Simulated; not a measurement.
(001) superlattice of 10 and 2 atomic planes of zincblende GaAs and GaSb, in-plane a of GaAs, 12 atoms

A calculation with the program (PAW, plane waves); the settings stand in the input.

The input as it was run:

```yaml
crystal:
  lattice:
    - [2.830000, 2.830000, 0.000000]
    - [-2.830000, 2.830000, 0.000000]
    - [0.000000, 0.000000, 17.376719]
  atoms:
    - { symbol: Ga, position: [0.004878, 0.044962, 0.009672] }
    - { symbol: Ga, position: [0.964264, 0.994808, 0.332474] }
    - { symbol: Ga, position: [0.006717, 0.948908, 0.649308] }
    - { symbol: Ga, position: [0.528249, 0.481780, 0.172917] }
    - { symbol: Ga, position: [0.515530, 0.506464, 0.489496] }
    - { symbol: Ga, position: [0.519606, 0.536070, 0.810954] }
    - { symbol: As, position: [0.511015, 0.012867, 0.091541] }
    - { symbol: As, position: [0.475761, 0.010542, 0.406813] }
    - { symbol: As, position: [0.480380, 0.006785, 0.735288] }
    - { symbol: As, position: [0.023498, 0.450071, 0.237935] }
    - { symbol: As, position: [0.985289, 0.519982, 0.567079] }
    - { symbol: Sb, position: [0.983901, 0.478360, 0.902633] }
kpoints:
  mp_grid: { grid: [4, 4, 1] }
hamiltonian:
  xc: pbesol
total_charge: 2
scf:
  occupations: { method: fermi_dirac, width: 0.01 }
  max_iter: 4
output:
  forces: true
  eigenvalues: true
  stress: true
```

Started with:

```sh
dft run in.yaml --threads 7 --pin off --max-ram 13300MiB --runs-dir r --events-out ev --progress --plain
```

The end of the output:

```
PAW one-centre angular grid: Ga, 590 points (default); XC on 64 Gauss nodes
PAW one-centre angular grid: As, 590 points (default); XC on 64 Gauss nodes
PAW one-centre angular grid: Sb, 590 points (default); XC on 64 Gauss nodes
Initial density: superposition of atomic densities (neutral atoms scaled as one to the charged cell's electrons: chi_scale 0, normalization atom), corrected by the library's trained network
Initial wavefunctions: pseudopotential atomic-orbital guess
Functional: x = pbesol(κ = 0.804, μ = 0.12345679012345678), c = pbesol(β = 0.046)
SCF iter   1: F=—  HF=-52952.304129 eV  |F-HF|=—  |Δ(HF+E_count)|=         —  Δρ=4.48e-2  dr2=1.94e1  ethr=1.77e-3  ⟨swp⟩=5.9  Hψ=3655  notcnv=0  defer=5
preconditioner: auto → LDOS  [insulator: Δε(μ)=0.079 eV  Ē_g=15.455 eV  σ=0.010 eV  W_gap=0.53  n_scr=84 (ndim 8)  ℏωp=22.9 eV  f_vac=0.075  D(μ)=6.89/eV (n_scr^D=38)  ε∞_Penn≈3.2  β→1.0]
SCF iter   2: F=—  HF=-52950.858218 eV  |F-HF|=—  |Δ(HF+E_count)|=    1.45e0  Δρ=3.33e-2  dr2=2.28e0  ethr=1.77e-3  ⟨swp⟩=8.4  Hψ=8172  notcnv=0
SCF iter   3: F=—  HF=-52949.992643 eV  |F-HF|=—  |Δ(HF+E_count)|=   8.66e-1  Δρ=1.32e-2  dr2=5.25e-1  ethr=1.37e-3  ⟨swp⟩=8.1  Hψ=6961  notcnv=0
automatic band count: iteration 3 solves 96 bands in place of 100: the levels show a gap, and the empty bands left out lie too high to hold charge; the band table lists the bands solved (type scf.n_extra_bands for more)
SCF iter   4: F=—  HF=-52949.620554 eV  |F-HF|=—  |Δ(HF+E_count)|=   3.72e-1  Δρ=1.62e-3  dr2=4.69e-2  ethr=3.16e-4  ⟨swp⟩=6.6  Hψ=8207  notcnv=0
automatic band count: iteration 4 solves 100 bands in place of 96: the SCF can't look for a level among the bands left out, or has no iteration left to take one in, so it keeps every band
Error: did not converge after 4 iterations: dr2 = 4.69e-2 (threshold 1.00e-7), under the density mixer `msr1`, which `scf.mixing.algorithm: auto` chose by the deck's other keys (type `scf.mixing.algorithm: msr1` to keep it); raise `scf.max_iter`, which need not help a stalled SCF, or adjust the mixing (`scf.mixing`) or, under a smearing, its width (`scf.occupations.width`, in either direction: ano
```

The run did not converge.

Timing: the PBEsol single point behind this (12 atoms in its input) lasted 5.2 s of wall time on 7 threads of Arm Neoverse V2. The host was shared with other jobs. The program was a development build.
